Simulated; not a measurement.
Method: DFT PBE, scalar-relativistic, plane waves, PAW. Settings: cutoff 420 eV, Γ-centred meshes spaced at most about 0.3 Å⁻¹, and about 0.25 Å⁻¹ or finer for metals (2π included), Gaussian smearing. No spin polarisation.

All energies are static (0 K, no zero-point motion).

Task: Order these relaxed structures of Ta2Si2Ge by energy, lowest first, with the energy over the lowest of them.
A. Space group I4/mmm (No. 139), tetragonal, a = 3.349 Å, c = 17.685 Å. Ta is surrounded by 4 Si at 2.60 Å, 1 Si at 2.77 Å, 4 Ta at 2.92 Å and 4 Ta at 3.35 Å; around Si lie 1 Ge at 2.50 Å, 4 Ta at 2.60 Å and 1 Ta at 2.77 Å; around Ge lie 2 Si at 2.50 Å.
B. Space group P-6m2 (No. 187), hexagonal, a = 2.963 Å, c = 11.644 Å. Around Ta lie 1 Ge at 2.60 Å, 3 Si at 2.68 Å and 6 Ta at 2.96 Å; Si is surrounded by 1 Si at 2.32 Å, 3 Ta at 2.68 Å and 6 Si at 2.96 Å; around Ge lie 2 Ta at 2.60 Å and 6 Ge at 2.96 Å.
C. Space group P4/mmm (No. 123), tetragonal, a = 4.958 Å, c = 4.797 Å. Around Ta lie 4 Si at 2.48 Å and 4 Ge at 3.45 Å; Si on its first site is surrounded by 2 Ge at 2.40 Å and 4 Ta at 2.48 Å; around Si on its second site lie 4 Ta at 2.48 Å; Ge is surrounded by 2 Si at 2.40 Å.
D. Space group P-3m1 (No. 164), trigonal, a = 3.012 Å, c = 10.684 Å. Around Ta lie 3 Si at 2.63 Å, 3 Ge at 2.81 Å and 6 Ta at 3.01 Å; Si has 1 Si at 2.32 Å, 3 Ta at 2.63 Å and 6 Si at 3.01 Å; Ge is surrounded by 6 Ta at 2.81 Å and 6 Ge at 3.01 Å.
E. Space group Cm (No. 8), monoclinic, a = 4.896 Å, b = 3.310 Å, c = 10.437 Å, β = 96.2°. Ta on its first site is surrounded by 3 Si at 2.62 Å, 3 Ge at 2.74–2.78 Å and 4 Ta at 2.95 Å; Ta on its second site has 3 Si at 2.62 Å, 3 Ge at 2.75–2.76 Å and 4 Ta at 2.95 Å; Si on its first site is surrounded by 1 Si at 2.33 Å and 3 Ta at 2.62 Å; Ge has 6 Ta at 2.74–2.78 Å, 4 Ge at 2.95 Å and 2 Ge at 3.31 Å; 1 more site not described.

Result: E (0 meV/atom), D (127 meV/atom), A (192 meV/atom), B (361 meV/atom), C (907 meV/atom). Counting Ge or Si atoms around Ta (for each partner element, those within 1.25 times its shortest distance or 1.15 times the sum of covalent radii, where it is the nearest in units of that sum or under 1.3; a plus sign parts groups by distance over the sum of covalent radii): E has Ta 6; D has Ta 6; A has Ta 5; B has Ta 4; C has Ta 4+4. E holds Si–Si pairs (shortest 2.33 Å); D holds Si–Si pairs (shortest 2.32 Å); B holds Si–Si pairs (shortest 2.32 Å) (bonds between like non-metal atoms; other contacts aren't counted). Origin: A, B, C and D, invented; E, invented, then shaken at random and relaxed again. Shaken at random and relaxed again, D falls into E, 127 meV/atom lower, so it is a saddle point or a shallow minimum.

Spin–orbit coupling, which can matter for Ta, is left out. Cells without such a test can be saddle points. Some types were kept out of the candidates beforehand, so the set may lack a known form.
